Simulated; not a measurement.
Theory: DFT PBE, scalar-relativistic, plane waves, PAW. Cutoff 420 eV, Γ-centred meshes of about 0.25 Å⁻¹ or finer for metals and 0.3 Å⁻¹ for insulators (2π included), Gaussian smearing. No spin polarisation.

Relaxed structures of HfMg2O4, with energies over the first row. Coordination counts O atoms around Hf and Mg (those within 1.25 times the shortest such distance or 1.15 times the sum of covalent radii; a plus sign parts nearer from farther groups; a slash parts the counts of unlike sites).

```json
{"#": "1", "form": "Imma", "sites": "Mg 4e, 4d; Hf 4b; O 8i, 8h", "V (Å³/atom)": "12.0", "coordination": "Hf 6, Mg 4/6", "ΔE (meV/atom)": "0"}
{"#": "2", "form": "Pbam", "sites": "Mg 4h; Hf 2a; O 4g, 4h", "V (Å³/atom)": "11.6", "coordination": "Hf 6, Mg 6", "ΔE (meV/atom)": "37"}
{"#": "3", "form": "Cmcm", "sites": "Mg 8f; Hf 4c; O 4c, 8f, 4b", "V (Å³/atom)": "10.4", "coordination": "Hf 6+2, Mg 6", "ΔE (meV/atom)": "45"}
```

A further structure, relaxed alike:

```
Mg Hf O
1.0
     0.00000    4.34465    4.34465
     4.34465    0.00000    4.34465
     4.34465    4.34465    0.00000
Mg Hf O
4 2 8
Direct
  0.62500 0.12500 0.12500
  0.12500 0.62500 0.12500
  0.12500 0.12500 0.12500
  0.12500 0.12500 0.62500
  0.50000 0.50000 0.50000
  0.75000 0.75000 0.75000
  0.36865 0.89406 0.36865
  0.36865 0.36865 0.89406
  0.89406 0.36865 0.36865
  0.36865 0.36865 0.36865
  0.88135 0.35594 0.88135
  0.88135 0.88135 0.35594
  0.35594 0.88135 0.88135
  0.88135 0.88135 0.88135
```

Question: Where does it fall in the ranking, and at what energy?

Answer: It falls between rows 1 and 2, 11 meV/atom above row 1, with space group Fd-3m (No. 227) and 11.7 Å³/atom; it is of the spinel type. Counting O atoms around Hf and Mg, this cell has Hf 4, Mg 6 and row 1 has Hf 6, Mg 4/6. Mg is surrounded by 6 O at 2.12 Å; Hf has 4 O at 1.98 Å; O is surrounded by 1 Hf at 1.98 Å and 3 Mg at 2.12 Å.

These runs have no spin–orbit coupling, which can matter for Hf. With atoms moved at random, row 1, row 2 and the further cell came back. Row 3 had no clear such test and can be a saddle point.

Wall times, where recorded: PBE cell relaxation (4 runs, 14 atoms), 75 s to 8.3 min each on one thread; PBE phonon run, 37 min on 3 threads. They ran on Intel Xeon at 2.7 GHz. Launch command of the longest: `dft run input.yaml --threads 3 --pin off --max-ram 7680MiB --backend cpu --events-out ev --progress --plain --runs-dir out`. Each time covers all that its run computed. The hosts were shared, so the times are rough. The program was a development build.
